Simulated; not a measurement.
# AlGa3N4: rattling a relaxed structure

It was reached by relaxing an invented guess, and it needn't be the stable form of this composition.

Theory: DFT PBE, scalar-relativistic, plane waves, PAW. Plane waves to 420 eV, a k mesh through Γ of 8×8×4 on the computed 8-atom cell and Gaussian smearing (0.02 eV); no spin polarisation.

The cell below (8 atoms, space group P-4m2 (No. 115)) is relaxed within its symmetry.

```
Al Ga N
1.0
     3.19293    0.00000    0.00000
     0.00000    3.19293    0.00000
     0.00000    0.00000    9.00669
Al Ga N
1 3 4
Direct
  0.50000 0.50000 0.00000
  0.00000 0.00000 0.75455
  0.00000 0.00000 0.24545
  0.50000 0.50000 0.50000
  0.50000 0.00000 0.88302
  0.00000 0.50000 0.11698
  0.50000 0.00000 0.37287
  0.00000 0.50000 0.62713
```

For the test it was strained at random (σ = 1.5 % a component), the atoms were moved at random (σ = 0.15 Å), and all was relaxed again on a coarse 4×4×2 mesh (in the run’s order of axes) with 0.10 eV smearing, with no symmetry imposed.

Question: What happens?

Answer: It returns, within 1 meV/atom of the unmoved cell on that mesh and with the same symmetry when read at 0.1 Å. No instability shows in this cell; modes of other wave vectors, which need another repeat, aren't tested.

Wall time of the runs with 8 atoms in the input, where recorded: PBE single point, 1.1 s; PBE cell relaxation (2 runs), 10 to 15 s each. They ran on one thread of AMD EPYC 9B45 (Zen 5). The times give a sense of scale, and aren't a controlled comparison. The hosts were shared with other jobs. The program was a development build.
